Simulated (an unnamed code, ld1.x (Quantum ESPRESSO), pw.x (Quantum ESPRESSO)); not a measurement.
## From atom to crystal: ultrasoft potential for Sn

```json
{"Element": "Sn (Z = 50)", "Generator": "ld1.x (Quantum ESPRESSO) 7.5", "Type": "ultrasoft", "Functional": "PBE", "Relativity": "scalar-relativistic", "Frozen core": "[Kr]", "Valence charge": "14", "Reference configuration": "4d10 5s2 5p2", "Partial waves": "5s (bound): rcut 1.50, rcutus 1.90 bohr; 5s channel at -0.3 Ry: rcut 1.50, rcutus 1.90 bohr; 5p (bound): rcut 2.25, rcutus 2.65 bohr; 5p channel at 1.7 Ry: rcut 2.25, rcutus 2.65 bohr; 4d (bound): rcut 1.55, rcutus 1.65 bohr; 4d channel at -0.45 Ry: rcut 1.55, rcutus 1.65 bohr", "Local potential": "all-electron potential smoothed inside 2.15 bohr (lloc = -2)", "Core correction": "a·sin(br)/r model core, default radius (core density twice the valence density)", "Augmentation charge": "PSQ, radius 1.55 bohr"}
```

Atomic tests: cutoffs needed: 50 Ry and 90 Ry (the cutoffs (Ry, on a coarse ladder) from which the occupation-weighted sum of valence levels, in a spherical-Bessel basis at the reference potential, stays within 10 and 1 mRy of its value at 400 Ry); ghost test: no extra level below or beside the all-electron valence levels (s, p, d, f tested) (spherical-Bessel basis up to 400 Ry, 20 bohr box); configuration tests: 1 of 7 tests not solved or not reliable.

Crystal test: sc Sn in pw.x 7.5, no spin, 11³ k-points, Fermi–Dirac smearing 0.01 Ry, cutoffs 110/880 Ry. The reference is all-electron LAPW (unnamed code) with the same functional, mesh and smearing; V0 and B0 come from Birch–Murnaghan fits to the pressures at five volumes. Errors are pseudo minus all-electron; Δ is the rms difference of the E(V) curves that follow from these fits, minima aligned, over ±6 % about the mean V0. Mesh and smearing are coarse, so the numbers serve the comparison and aren't converged zero-temperature values; the lattice is a test structure that the element need not adopt.

| V (Å³/atom) | P all-electron (GPa) | P pseudo (GPa) |
| --- | --- | --- |
| 28.358 | 2.11 | 2.50 |
| 29.104 | 0.76 | 1.11 |
| 29.850 | -0.40 | -0.09 |
| 30.596 | -1.41 | -1.08 |
| 31.343 | -2.28 | -1.97 |

All-electron: a0 = 3.093 Å (V0 = 29.58 Å³/atom), B0 = 45.2 GPa.

Pseudopotential: mean pressure error (GPa): +0.34; a0 (Å): 3.100; a0 error (%): +0.25; B0 error (%): -2.0; Δ (meV/atom): 2.2. Atomic configuration tests: 1 of 7 tests not solved or not reliable.

Q: At the middle volume, how do free energy and pressure move when the wave cutoff is lowered (ecutrho held at 880 Ry)?

A:

| cutoff (Ry) | shift of F (meV/atom) | shift of P (GPa) |
| --- | --- | --- |
| 50 | +114.3 | -1.47 |
| 66 | +14.2 | -0.28 |
| 88 | +5.5 | -0.20 |

The run at the middle volume (56 k-points, 8 iterations) took about 44 s on one core of a shared host (Neoverse-V1, 32 threads, 247 GiB, load 10).
